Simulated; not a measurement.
All numbers below come from DFT PBE, scalar-relativistic, plane waves, PAW. Settings: cutoff 420 eV, Γ-centred meshes spaced at most about 0.3 Å⁻¹, and about 0.25 Å⁻¹ or finer for metals (2π included), Gaussian smearing. No spin polarisation.

All energies are static (0 K, no zero-point motion).

Two relaxed structures of Sn2As2Se:

A.

```yaml
crystal:
  lattice:
    - [-2.65548, 2.65548, 4.44240]
    - [2.65548, -2.65548, 4.44240]
    - [2.65548, 2.65548, -4.44240]
  atoms:
    - { symbol: Sn, position: [0.75000, 0.25000, 0.50000] }
    - { symbol: Sn, position: [0.25000, 0.75000, 0.50000] }
    - { symbol: As, position: [0.13875, 0.13875, 0.00000] }
    - { symbol: As, position: [0.86125, 0.86125, 0.00000] }
    - { symbol: Se, position: [0.50000, 0.50000, 0.00000] }
```

B.

```yaml
crystal:
  lattice:
    - [5.16945, 0.00000, 0.00000]
    - [-2.58473, 4.47688, 0.00000]
    - [0.00000, 0.00000, 5.82740]
  atoms:
    - { symbol: Sn, position: [0.33333, 0.66667, 0.50000] }
    - { symbol: Sn, position: [0.66667, 0.33333, 0.50000] }
    - { symbol: As, position: [0.33333, 0.66667, 0.00000] }
    - { symbol: As, position: [0.66667, 0.33333, 0.00000] }
    - { symbol: Se, position: [0.00000, 0.00000, 0.50000] }
```

Problem. Which would you expect to be lower, and how large is the difference?

Solution. A is lower, by 189 meV/atom. A has space group I4/mmm (No. 139), 25.1 Å³/atom and no gap on its mesh; B has space group P6/mmm (No. 191), 27.0 Å³/atom and no gap. Counting As or Se atoms around Sn (for each partner element, those within 1.25 times its shortest distance or 1.15 times the sum of covalent radii, where it is the nearest in units of that sum or under 1.3), A has Sn 4 and B has Sn 5. A holds As–As pairs (shortest 2.47 Å); in B the shortest As–As distance is 2.98 Å. The denser one is the lower, and pressure would at first widen the difference. In A, around Sn lie 4 As at 2.83 Å and 4 Se at 3.46 Å; As has 1 As at 2.47 Å, 4 Sn at 2.83 Å and 1 Se at 3.21 Å; Se has 2 As at 3.21 Å and 8 Sn at 3.46 Å. In B, around Sn lie 2 As at 2.91 Å, 3 Se at 2.98 Å and 3 Sn at 2.98 Å; As has 2 Sn at 2.91 Å and 3 As at 2.98 Å; Se is surrounded by 6 Sn at 2.98 Å. Both come from invented guesses.

Cells relaxed within their symmetry can be saddle points.
